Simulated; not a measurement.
## Collinear states of Y3Co

Computed with an electronic-structure code, DFT PBE, scalar-relativistic, plane waves, PAW.

```xyz
4
Lattice="0.0000 3.6849 3.6849 3.6849 0.0000 3.6849 3.6849 3.6849 0.0000" Properties=species:S:1:pos:R:3 pbc="T T T"
Y     1.8424    1.8424    1.8424
Y     5.5273    5.5273    5.5273
Y     3.6849    3.6849    3.6849
Co    0.0000    0.0000    0.0000
```

```json
{
 "plane-wave cutoff": "420 eV",
 "Γ-centred k-mesh": "10×10×10",
 "occupation rule": "Gaussian smearing, 0.1 eV",
 "list of starting moments (μB, in atom order)": "0 0 0 2",
 "check for lower electronic states after the SCF": "off"
}
```

Each order was relaxed in cell and atoms. A propagation vector, in units of the reciprocal vectors, doubles the cell, which takes an equally dense mesh. Site moments are spin moments in atom-centred spheres that scale with the neighbour distance. The states are those that the runs reached from these starts; a lower one can exist.

Starts tried: no spin; ferromagnetic; antiferromagnetic, doubled cell, propagation vector (0, 0, 1/2). Which state comes out lowest, and what are the moments?

The lowest state is antiferromagnetic, reached from the start “antiferromagnetic, doubled cell, propagation vector (0, 0, 1/2)”, with site moments (μB) Y -0.08 (×2), Y +0.08 (×2), Co +1.34, Co -1.34.

| start | ends | energy above lowest (meV/atom) | site moments (μB) | gap on mesh (eV) | volume (Å³/atom) |
| --- | --- | --- | --- | --- | --- |
| no spin | non-magnetic | 15.2 | none over 0.05 | metal | 24.52 |
| ferromagnetic | ferromagnetic | 4.23 | Y -0.09 (×2), Co +1.19 | metal | 25.02 |
| antiferromagnetic, doubled cell, propagation vector (0, 0, 1/2) | antiferromagnetic | 0.00 | Y -0.08 (×2), Y +0.08 (×2), Co +1.34, Co -1.34 | metal | 25.00 |

Cost: 3 runs of about 11 core-minutes in all, on Intel Xeon Processor @ 2.50GHz (Skylake/Cascade Lake) (shared hosts).